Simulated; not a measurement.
Relaxed sheet of Sc2CCl2 (a trial structure of the M2XT2 hcp type):

```
CELL_PARAMETERS angstrom
3.35506 0.00000 0.00000
-1.67753 2.90557 0.00000
0.00000 0.00000 36.14689
ATOMIC_POSITIONS crystal
Sc 0.33333 0.66667 0.50521
Sc 0.66667 0.33333 0.43540
C 0.00000 0.00000 0.47030
Cl 0.00000 0.00000 0.55399
Cl 0.00000 0.00000 0.38661
```

Level of theory: DFT PBE+D3(BJ), scalar-relativistic, plane waves, PAW. Settings: cutoff 420 eV, Γ-centred mesh 9×9×1 on the computed 5-atom cell, Gaussian smearing of 0.02 eV; no spin polarisation. The sheet is isolated along c (Coulomb cut-off).

Atoms relax at each strain; stress is positive in compression. Unstrained: gap 0.91 eV, thickness 6.050 Å.

Q: Which strain in the plane gives ΔE (meV/cell) = 52.6, σxx (N/m) = 4.51, σyy (N/m) = 4.51?

A: Biaxial strain of -2 %. Stress that grows in proportion gives ΔE = ½σεA, with A = 9.75 Å² unstrained and both stresses added, so ε is about -1.9 %; positive stress means squeezing. The gap is then 0.99 eV.

An odd mesh misses points on the zone edge, so a gap read on it can be too wide. Gaps are read on the k points sampled, so a band crossing between them can be missed.

Wall time of the runs with 5 atoms in the input, where recorded: PBE+D3(BJ) cell relaxation, 26 s; PBE+D3(BJ) relaxation (5 runs), 39 s to 1.9 min each. They ran on one thread (processor not recorded). This isn't a like-for-like benchmark. The program was a development build.
